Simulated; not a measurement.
Method: DFT PBE, scalar-relativistic, plane waves, PAW. All cells share a 420 eV cutoff and Γ-centred k meshes spaced at most about 0.3 Å⁻¹ (about 0.25 or finer for metals, 2π included). No spin polarisation.

The zero of energy is the elements' standard structures at the same level (O₂ as a molecule); no fitted shifts are applied.

These are static total energies at zero pressure. Only the structures computed here compete, so a lower one can exist. The cell is a metal run without spin; a magnetic state may lie lower.

A search for SrAl2O2 gave 8 distinct relaxed structures. Coordination counts O atoms around Al and Sr (those within 1.25 times the shortest such distance or 1.15 times the sum of covalent radii). Cells relaxed within their symmetry can be saddle points.

Q: Which structure of SrAl2O2 came out lowest?

A: The one with space group Cmmm (No. 65), reached from: a relaxed cell, shaken at random and relaxed again. It has a = 4.135 Å, b = 13.144 Å, c = 3.191 Å, 17.3 Å³/atom, no gap on the mesh. Sr is surrounded by 4 O at 2.55 Å; Al is surrounded by 2 O at 1.87 Å; O is surrounded by 2 Al at 1.87 Å and 2 Sr at 2.55 Å. Its energy over the elements is −1.77 eV/atom. A negative formation energy is needed for stability but isn't enough: competing phases decide. An observed structure of this formula, if there is one, may be missing.

```cif
data_structure
_symmetry_space_group_name_H-M 'Cmmm'
_symmetry_Int_Tables_number 65
_cell_length_a 4.1348
_cell_length_b 13.1440
_cell_length_c 3.1905
_cell_angle_alpha 90.000
_cell_angle_beta 90.000
_cell_angle_gamma 90.000
_cell_volume 173.40
loop_
_atom_site_label
_atom_site_type_symbol
_atom_site_symmetry_multiplicity
_atom_site_Wyckoff_symbol
_atom_site_fract_x
_atom_site_fract_y
_atom_site_fract_z
_atom_site_occupancy
Sr1 Sr 2 b 0.50000 0.00000 0.00000 1
Al1 Al 4 j 0.00000 0.18764 0.50000 1
O1 O 4 i 0.00000 0.11399 0.00000 1
```

Q: How much higher is the P4/mmm structure with 20.1 Å³/atom and coordination Sr 4, Al 2 (reached from: random cell)?

A: 0.82 eV/atom. It has no gap on its mesh.

Q: How much higher is the P6/mmm structure with 16.0 Å³/atom and coordination Sr 6, Al 2 (reached from: random cell)?

A: 230 meV/atom. It has no gap on its mesh.

Some types were kept out of the candidates beforehand, so the set may lack a known form.
